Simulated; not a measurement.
Relaxed sheet of GdBi:

```
CELL_PARAMETERS angstrom
4.34113 0.00000 0.00000
0.00000 4.34113 0.00000
0.00000 0.00000 28.00000
ATOMIC_POSITIONS crystal
Gd 0.00000 0.00000 0.50001
Bi 0.50000 0.50000 0.49999
```

All numbers below come from DFT PBE+U+D3(BJ), scalar-relativistic, plane waves, PAW. Plane waves to 420 eV, a k mesh through Γ of 10×10×1 on the computed 2-atom cell and Gaussian smearing (0.10 eV); U_eff Gd 6.00 eV on the f shells (Löwdin-orthogonalised atomic orbitals); collinear spin with starting moments 7.8 0.0 μB. No periodic images along c.

Atoms relax at each strain; gaps are the least on the k mesh and, where one was run, the band path; stress is positive in compression; a small gap beside an unstrained semimetal counts as not resolved, since a crossing can lie between the k points. Unstrained, the gap is none (metal or semimetal) and the thickness 0.000 Å.

Q: How does it respond to strain along x (y held)?

A: 
```json
{"strain (%)": "-2", "ΔE (meV/cell)": "11.4", "σxx (N/m)": "0.98", "σyy (N/m)": "0.65", "gap": "none (metal or semimetal)"}
{"strain (%)": "+2", "ΔE (meV/cell)": "10.4", "σxx (N/m)": "-0.87", "σyy (N/m)": "-0.55", "gap": "none (metal or semimetal)"}
{"strain (%)": "+5", "ΔE (meV/cell)": "62.2", "σxx (N/m)": "-2.02", "σyy (N/m)": "-1.25", "gap": "none (metal or semimetal)"}
```

The state reached may not be the lowest one. Spin-orbit coupling is left out, which matters for the bands of heavy elements. The sheet is a generated trial structure of the square type, which may not exist.

The stresses at ±2 % give C11 = 46 N/m along the strain and C12 = 30 N/m across it. The energy's curvature, (ΔE₊ + ΔE₋)/(ε²·A) with A = 18.85 Å², gives 46 N/m for C11.

Wall-clock times with 2 atoms in the input, where recorded: PBE+U+D3(BJ) relaxation (3 runs), 39 to 41 s each; PBE+U+D3(BJ) cell relaxation, 71 s. They ran on 4 threads of Arm Neoverse V1. Launch command: `dft run input.yaml --threads 4 --pin off --max-ram 10240MiB --backend cpu --events-out ev --progress --plain --runs-dir out`. This isn't a like-for-like benchmark. The hosts were shared with other jobs. The program was a development build.
